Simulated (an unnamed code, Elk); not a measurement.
**Core-level binding energy of Ag in elemental Ag**

```
CELL_PARAMETERS angstrom
0.00000 4.14687 4.14687
4.14687 0.00000 4.14687
4.14687 4.14687 0.00000
ATOMIC_POSITIONS crystal
Ag 0.00000 0.00000 0.00000
Ag 0.00000 0.00000 0.50000
Ag 0.00000 0.50000 0.00000
Ag 0.00000 0.50000 0.50000
Ag 0.50000 0.00000 0.00000
Ag 0.50000 0.00000 0.50000
Ag 0.50000 0.50000 0.00000
Ag 0.50000 0.50000 0.50000
```

The cell is held at a set volume and isn't relaxed, so it needn't be at zero pressure.

Level of theory: DFT with LDA, scalar-relativistic, in Elk 11.2.3 (with local patches); a Γ-centred 6×6×6 k mesh, Fermi–Dirac smearing of 0.082 eV, R·Kmax = 7, lmax = 8, sphere radii Ag 2.63 bohr, no spin polarisation. all-electron APW+lo with Dirac cores.

Elk's basis wasn't converged run by run.

Part or all of an electron is taken from a core state of atom 1 (Ag) and put into the lowest empty bands, so the cell stays neutral. The hole repeats at 5.9 Å and is shared by both spins, which makes its energy higher than that of a spin-polarised hole, most of all for deep s shells.

PAW puts the pressure of this cell at -10.83 GPa.

| hole | ground-state level below the Fermi level (eV) | ΔE per electron (eV) | level below the new Fermi level (eV) | valence charge drawn into the sphere (e) |
| --- | --- | --- | --- | --- |
| 0.50 in 3d5/2 | 352.81 | 359.24 | 366.03 | ? |
| 1.00 in 3d5/2 | 352.81 | 366.04 | 380.00 | ? |

Question: Fill in "valence charge drawn into the sphere (e)" for the row "1.00 in 3d5/2".

Answer: 0.733.

Question: Give the missing entry: row "0.50 in 3d5/2", column "valence charge drawn into the sphere (e)".

Answer: 0.384.

Question: Which two entries should agree by Slater's transition-state argument, and do they?

Answer: The level at half a hole and the energy of the whole hole: 366.03 against 366.04 eV, a difference of -0.01 eV. The whole hole costs 13.2 eV more than the depth of the ground-state level.

Question: What does the unnamed code give on PAW files with a hole dataset, in the same cell and mesh (cutoff 420 eV, files made under PBE, valence with spin)?

Answer: 3p 565.50 eV, 2p 3396.42 eV, 3d 367.92 eV. For p, d and f shells these are weighted means of the spin–orbit lines, which lie above the line of higher j. The two programs treat the hole's spin and the core's relativity in different ways, so their absolute values needn't agree.

Question: Replace the atom by Cd (the equivalent core). How alike is the screening?

Answer: The sphere gains 0.766 e over the ground state, against 0.733 e of valence charge with the whole hole.

The f density of states in the atom's sphere (states/eV, from each run's Fermi level), which dipole absorption from the hole's shell reaches:

```tsv
E (eV)	ground state	whole hole	Z+1
-1.0	0.001	0.001	0.001
-0.5	0.001	0.001	0.001
0.0	0.001	0.001	0.001
0.5	0.001	0.001	0.001
1.0	0.001	0.002	0.002
1.5	0.002	0.002	0.002
2.0	0.002	0.002	0.002
2.5	0.002	0.003	0.003
3.0	0.002	0.003	0.003
3.5	0.003	0.003	0.003
4.0	0.004	0.004	0.004
4.5	0.005	0.006	0.006
5.0	0.006	0.008	0.007
5.5	0.008	0.005	0.004
6.0	0.005	0.005	0.005
6.5	0.006	0.012	0.012
7.0	0.011	0.013	0.012
7.5	0.011	0.017	0.016
8.0	0.015	0.019	0.017
8.5	0.017	0.016	0.015
9.0	0.014	0.017	0.018
9.5	0.018	0.024	0.023
```

Wall times with 8 atoms in the input: unnamed code (2 runs), 29 to 47 s each. They ran on 2 threads of Arm Neoverse V1. Each time covers all that its run computed. The hosts were shared, so the times are rough. The unnamed code was a development build.
